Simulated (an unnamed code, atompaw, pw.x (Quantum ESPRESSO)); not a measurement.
## W: does the PAW (atompaw) potential hold in the solid?

```
Element                 : tungsten
Generator               : atompaw 4.2.0.5
Type                    : PAW
Functional              : PBE
Relativity              : scalar-relativistic
Frozen core             : [Kr] 4d10 4f14
Valence charge          : 14
Reference configuration : 5s2 5p6 5d4 6s2 6p0
Partial waves           : 5s (bound); 6s (bound); 5p (bound); 6p (bound, empty); 5d (bound); 5d channel at 2.65 Ry
Local potential         : ultrasoft scheme with l = 3 at 0 Ry, radius 2.25 bohr
Core correction         : smooth core density matched at 1.50 bohr
Augmentation charge     : besselshape compensation charge, radius 2.20 bohr; PAW radius 2.70 bohr; waves and projectors: bloechl
```

Atomic tests: cutoffs needed: 30 Ry and 35 Ry (the cutoffs (Ry, on a coarse ladder) from which the occupation-weighted sum of valence levels, in a spherical-Bessel basis at the reference potential, stays within 10 and 1 mRy of its value at 400 Ry); ghost test: no extra level below or beside the all-electron valence levels (s, p, d, f tested) (spherical-Bessel basis up to 400 Ry, 20 bohr box); lowest eigenvalue of the overlap operator: 0.56 (s channel).

Crystal test: bcc W in pw.x 7.5, no spin, 14³ k-points, Fermi–Dirac smearing 0.01 Ry, cutoffs 45/450 Ry. The reference is all-electron LAPW (unnamed code) with the same functional, mesh and smearing; V0 and B0 come from Birch–Murnaghan fits to the pressures at five volumes. Errors are pseudo minus all-electron; Δ is the rms difference of the E(V) curves that follow from these fits, minima aligned, over ±6 % about the mean V0. Mesh and smearing are coarse, so the numbers serve the comparison and aren't converged zero-temperature values; the lattice is a test structure that the element need not adopt.

| V (Å³/atom) | P all-electron (GPa) | P pseudo (GPa) |
| --- | --- | --- |
| 15.323 | 17.51 | 16.96 |
| 15.727 | 8.35 | 7.82 |
| 16.130 | 0.30 | -0.23 |
| 16.533 | -6.79 | -7.30 |
| 16.936 | -13.02 | -13.52 |

All-electron: a0 = 3.184 Å (V0 = 16.15 Å³/atom), B0 = 300.6 GPa.

Pseudopotential: mean pressure error (GPa): -0.52; a0 (Å): 3.183; a0 error (%): -0.06; B0 error (%): +0.6; Δ (meV/atom): 1.8.

Q: At the middle volume, how do free energy and pressure move when the wave cutoff is lowered (ecutrho held at 450 Ry)?

A:

```json
{"cutoff (Ry)": "20", "shift of F (meV/atom)": "+965.9", "shift of P (GPa)": "-45.70"}
{"cutoff (Ry)": "27", "shift of F (meV/atom)": "+86.4", "shift of P (GPa)": "-5.27"}
{"cutoff (Ry)": "36", "shift of F (meV/atom)": "+4.9", "shift of P (GPa)": "-0.35"}
```

Input at the middle volume:

```
&control
  calculation='scf', prefix='x', pseudo_dir='./', outdir='./tmp', tstress=.true., disk_io='none'
/
&system
  ibrav=0, nat=1, ntyp=1, ecutwfc=45, ecutrho=450, nbnd=15,
  occupations='smearing', smearing='fd', degauss=0.01
/
&electrons
  conv_thr=1e-09, mixing_beta=0.4, electron_maxstep=70
/
ATOMIC_SPECIES
W 1.0 W.UPF
CELL_PARAMETERS angstrom
  -1.59168867 1.59168867 1.59168867
  1.59168867 -1.59168867 1.59168867
  1.59168867 1.59168867 -1.59168867
ATOMIC_POSITIONS crystal
W 0.0000 0.0000 0.0000
K_POINTS automatic
14 14 14 0 0 0
```

```bash
pw.x < W.scf.in > W.scf.out
```

Lines of the output:

```
Message from routine setup:
     using ibrav=0 with symmetry is DISCOURAGED, use correct ibrav instead
     lattice parameter (alat)  =       5.2098  a.u.
     unit-cell volume          =     108.8506 (a.u.)^3
     number of electrons       =        14.00
     number of Kohn-Sham states=           15
     kinetic-energy cutoff     =      45.0000  Ry
     charge density cutoff     =     450.0000  Ry
     scf convergence threshold =      1.0E-09
     Exchange-correlation= SLA PW PBX PBC
     number of k points=   104  Fermi-Dirac smearing, width (Ry)=  0.0100
     iteration #  1     ecut=    45.00 Ry     beta= 0.40
     total energy              =    -760.25497854 Ry
     estimated scf accuracy    <       0.04527470 Ry
     iteration #  2     ecut=    45.00 Ry     beta= 0.40
     total energy              =    -760.25965774 Ry
     estimated scf accuracy    <       0.00555298 Ry
     iteration #  3     ecut=    45.00 Ry     beta= 0.40
     total energy              =    -760.26147859 Ry
     estimated scf accuracy    <       0.00081571 Ry
     iteration #  4     ecut=    45.00 Ry     beta= 0.40
     total energy              =    -760.26150271 Ry
     estimated scf accuracy    <       0.00002996 Ry
     iteration #  5     ecut=    45.00 Ry     beta= 0.40
     total energy              =    -760.26150873 Ry
     estimated scf accuracy    <       0.00000114 Ry
     iteration #  6     ecut=    45.00 Ry     beta= 0.40
     total energy              =    -760.26150882 Ry
     estimated scf accuracy    <       0.00000001 Ry
     iteration #  7     ecut=    45.00 Ry     beta= 0.40
     the Fermi energy is    21.4512 ev
!    total energy              =    -760.26150882 Ry
     estimated scf accuracy    <          3.5E-10 Ry
     smearing contrib. (-TS)   =      -0.00240092 Ry
     The total energy is F=E-TS. E is the sum of the following terms:
     one-electron contribution =     -11.17309955 Ry
     hartree contribution      =      19.77964433 Ry
     xc contribution           =     -19.83828035 Ry
     ewald contribution        =    -118.57114108 Ry
     one-center paw contrib.   =    -630.45623125 Ry
     convergence has been achieved in   7 iterations
          total   stress  (Ry/bohr**3)                   (kbar)     P=       -2.26
     Message from routine punch:
     Nothing written, as per user request (disk_io='none')
```

The run at the middle volume (104 k-points, 7 iterations) took about 6.8 s on one core of a shared host (AMD EPYC 9R45 96-Core Processor, 96 threads, 376 GiB, load 20).
